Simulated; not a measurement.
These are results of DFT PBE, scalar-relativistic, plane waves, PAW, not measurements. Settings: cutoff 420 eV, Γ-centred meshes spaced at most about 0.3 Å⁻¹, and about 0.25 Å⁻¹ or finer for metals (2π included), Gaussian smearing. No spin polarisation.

Temperature and zero-point effects are left out.

Question: Order these relaxed structures of BaAl2B4 by energy, lowest first, with the energy over the lowest of them.
1. Space group R-3m (No. 166), trigonal, a = 3.138 Å, c = 30.678 Å. Ba has 12 B at 3.10–3.11 Å and 6 Ba at 3.14 Å; around Al lie 6 B at 2.32–2.33 Å; B on its first site is surrounded by 3 B at 1.81 Å, 3 Al at 2.33 Å and 3 Ba at 3.10 Å; around B on its second site lie 3 B at 1.81 Å, 3 Al at 2.32 Å and 3 Ba at 3.11 Å.
2. Space group Cmmm (No. 65), orthorhombic, a = 4.620 Å, b = 14.579 Å, c = 3.125 Å. Ba is surrounded by 6 B at 2.99–3.06 Å and 2 Ba at 3.13 Å; around Al lie 5 B at 2.27–2.35 Å; B on its first site is surrounded by 2 B at 1.64 Å, 3 Al at 2.27–2.31 Å and 2 Ba at 2.99 Å; B on its second site is surrounded by 2 B at 1.64 Å, 2 Al at 2.35 Å, 2 B at 2.59 Å, 4 Al at 2.85 Å and 1 Ba at 3.06 Å.

Answer: 1 (0 meV/atom), 2 (120 meV/atom). Counting B atoms around Al and Ba (those within 1.25 times the shortest such distance or 1.15 times the sum of covalent radii, 1.27 where that leaves under three): cell 1 has Ba 12, Al 6; cell 2 has Ba 6, Al 5. Cell 1 holds B–B nets (shortest 1.81 Å); cell 2 holds B–B chains (shortest 1.64 Å). Both come from invented guesses. The lowest form computed isn't among them: it has space group P6/mmm (No. 191), 12.9 Å³/atom and lies 5 meV/atom below the best shown. Even the lowest of the cells shown lies +0.05 eV/atom against the elements.

Cells relaxed within their symmetry can be saddle points. Some structure types and database cells were kept out of the candidates from the start, so a known form may be missing.
